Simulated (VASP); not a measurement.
Si49H20, a slab with vacuum:

```
Si H
1.0
     7.68059    7.68059    0.00000
    -7.68059    7.68059    0.00000
     0.00000    0.00000   23.42765
Si H
49 20
Direct
  0.68503 0.31502 0.40992
  0.81409 0.68231 0.40984
  0.04946 0.95063 0.42851
  0.31771 0.18596 0.40983
  0.96312 0.54021 0.43840
  0.20571 0.79424 0.42740
  0.45980 0.03695 0.43833
  0.53899 0.46103 0.43994
  0.87429 0.39028 0.37740
  0.88320 0.87173 0.37559
  0.12829 0.11685 0.37558
  0.38790 0.37680 0.37802
  0.11311 0.63044 0.37709
  0.36959 0.88679 0.37711
  0.60975 0.12577 0.37737
  0.62324 0.61212 0.37802
  0.99833 0.25219 0.32401
  0.00234 0.74976 0.31203
  0.25027 0.99764 0.31205
  0.49837 0.25114 0.31246
  0.24878 0.50125 0.32521
  0.49880 0.75121 0.32519
  0.74785 0.00170 0.32401
  0.74891 0.50163 0.31247
  0.87271 0.12732 0.26451
  0.87597 0.62504 0.25681
  0.12368 0.87634 0.25564
  0.37496 0.12402 0.25682
  0.12631 0.37464 0.26464
  0.37304 0.62696 0.26516
  0.62539 0.87371 0.26464
  0.62261 0.37742 0.25659
  0.75033 0.24968 0.20257
  0.74827 0.75188 0.20257
  0.99564 0.00437 0.20250
  0.24813 0.25173 0.20257
  0.00295 0.49736 0.20281
  0.25144 0.74856 0.20229
  0.50264 0.99706 0.20281
  0.49544 0.50457 0.20270
  0.87500 0.37500 0.14551
  0.87500 0.87500 0.14551
  0.12500 0.12500 0.14551
  0.37500 0.37500 0.14551
  0.12500 0.62500 0.14551
  0.37500 0.87500 0.14551
  0.62500 0.12500 0.14551
  0.62500 0.62500 0.14551
  0.25500 0.74463 0.52237
  0.95163 0.29837 0.10671
  0.79837 0.45163 0.10671
  0.95163 0.79837 0.10671
  0.79837 0.95163 0.10671
  0.20163 0.04837 0.10671
  0.04837 0.20163 0.10671
  0.45163 0.29837 0.10671
  0.29837 0.45163 0.10671
  0.20163 0.54837 0.10671
  0.04837 0.70163 0.10671
  0.45163 0.79837 0.10671
  0.29837 0.95163 0.10671
  0.70163 0.04837 0.10671
  0.54837 0.20163 0.10671
  0.70163 0.54837 0.10671
  0.54837 0.70163 0.10671
  0.38545 0.77999 0.53441
  0.17262 0.81192 0.56286
  0.23988 0.60929 0.53159
  0.01245 0.98762 0.48781
```

The cell was built by a generator and needn't be a form met in nature.

Program: VASP 6.6.1. Alike in all runs: task single point; potentials or basis VASP PAW PBE potentials, release 64 (Si, H); no spin polarisation; cell as given; smearing gaussian 0.05 eV. Hardware: 8 MPI ranks on Intel(R) Xeon(R) 6975P-C (Granite Rapids), on a shared host.

**Question.** Order these runs on this cell by their wall time, lowest first.
A. level PBE+D3(BJ); k mesh 2 × 2 × 1; cutoff (eV) 400
B. level PBE+D3; k mesh 1 × 1 × 1; cutoff (eV) 400
C. level PBE+D3(BJ); k mesh 1 × 1 × 1; cutoff (eV) 250

**Answer.** C (52 s), B (130 s), A (490 s).
